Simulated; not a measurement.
## Contact hyperfine fields in FeBiO3 under strain

Cell: a measured structure from the Crystallography Open Database (COD), relaxed with PBE at fixed cell and then changed (z stretched by 1 %, ions relaxed).

```xyz
10
Lattice="5.5769 0.0000 0.0000 -2.7883 4.8299 0.0000 -0.0001 -3.2192 4.6637" Properties=species:S:1:pos:R:3 pbc="T T T"
Fe    1.5629    1.4099    3.6941
Fe   -1.2254    3.0195    1.3623
Bi    4.3515   -0.2003    2.1618
Bi    1.5628   -1.8099    4.4937
O     3.2273    1.9016    2.8136
O     0.3051    2.6055    2.8134
O     0.0324    4.2151    0.4815
O     1.1565   -0.2771    2.8134
O    -0.8191    1.3325    0.4816
O     2.6872    3.5111    0.4818
```

Atoms are numbered from 1 in the order listed; like atoms form one site, named after its first atom.

Computed with an electronic-structure code: DFT, PBE, plane waves and PAW, scalar-relativistic, collinear spin, 420 eV cutoff, Γ-centred 7×8×7 k-points, Fermi–Dirac smearing 0.02 eV. Start moments as typed (μB): 5 on each Fe, none on the rest. The program fits them to the shells of the files, so those used differ somewhat.

B_c = (2μ₀/3)μB(ρ↑ − ρ↓), with the spin density averaged over the Thomson radius around the nucleus, 7.77 T per e/Å³, positive along the up direction of the run. The valence column is what the valence and semicore waves of the PAW files give as listed; the rest comes from solving these waves and the inner shells again in each spin's potential.

(1) Give the site moments and the Fermi-contact fields.

## Answers

(1) The cell's net moment is 0.00 μB. One atom of each set is listed; on Fe, Bi and O some atoms of the set carry the same values with the opposite sign.

| site | atom | m (μB) | B_c (T) | valence column (T) | rest (T) |
| --- | --- | --- | --- | --- | --- |
| Fe | 1 | 3.47 | -34.0 | 37.2 | -71.1 |
| Bi | 3 | 0.00 | 12.8 | 12.7 | 0.1 |
| O | 5 | 0.08 | 0.9 | 1.9 | -0.9 |

On Fe the field amounts to -9.8 T per μB of the site's moment: core polarisation sets it against the moment.

The moments were started parallel, and the run ended with some of them reversed. The magnetic order is the one that the run reached from its start moments, not necessarily the measured one. Spin–orbit coupling is left out, which matters on Bi. Semilocal functionals underestimate core polarisation, so for a given moment the contact field on a magnetic ion comes out too small, by up to a factor of two. Orbital and dipolar fields are left out; they are small for half-filled shells and for d³ or d⁸ ions in regular octahedra, but can rival the contact field on other open-shell ions. Fields under about 2 T can be off by more than a tenth.

Cost: the run behind this (10 atoms in its input) took 2.3 min of wall time on 4 threads of AMD EPYC 9R45 (Zen 5), with a peak memory of 3.3 GiB. The command was `dft run input.yaml --threads 4 --pin off --max-ram 8192MiB --backend cpu --events-out ev --progress --plain --runs-dir out`. The host was shared with other jobs. The program was a development build.
